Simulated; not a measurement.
## CaO across functionals

```
Ca O
1.0
     0.00000    2.62183    2.62183
     2.62183    0.00000    2.62183
     2.62183    2.62183    0.00000
Ca O
1 1
Direct
  0.00000 0.00000 0.00000
  0.25000 0.25000 0.25000
```

Atom numbers follow the list: Ca1, O2.

The cell was built from the zincblende type and relaxed in the same program, and has space group F-43m; it needn't be a known or the stable phase.

One fixed cell is solved with several functionals by LAPW (all electrons), scalar-relativistically. A positive pressure means that the functional wants a larger cell.

Sampling and basis: a Γ-centred 11×11×11 k mesh, Fermi–Dirac smearing of 0.05 eV, basis error target 0.25 meV/atom, no spin polarisation.

**Question.** One of the runs gave P (GPa) = -5.68, gap over the k mesh and a high-symmetry path (eV) = 3.08, lowest level at Γ above −25 eV, from the valence-band top or, without a gap, the Fermi level (eV) = -17.91. Which setting was it?
A. r²SCAN
B. PBE
C. LDA
D. PBEsol

**Answer.** C. The full set:
| setting | P (GPa) | gap over the k mesh and a high-symmetry path (eV) | lowest level at Γ above −25 eV, from the valence-band top or, without a gap, the Fermi level (eV) |
| --- | --- | --- | --- |
| PBE | 0.00 | 3.27 | -18.17 |
| LDA | -5.68 | 3.08 | -17.91 |
| PBEsol | -2.78 | 3.15 | -18.02 |
| r²SCAN | -1.43 | 3.70 | -18.71 |

Run times: 4 timed runs behind this (inputs of 2 atoms) needed 19 to 23 s of wall time each, on one thread (processor not recorded). Launch command: `dft run input.yaml --threads 1 --pin off --max-ram 2048MiB --backend cpu --events-out ev --progress --plain --runs-dir out`. The program was a development build.
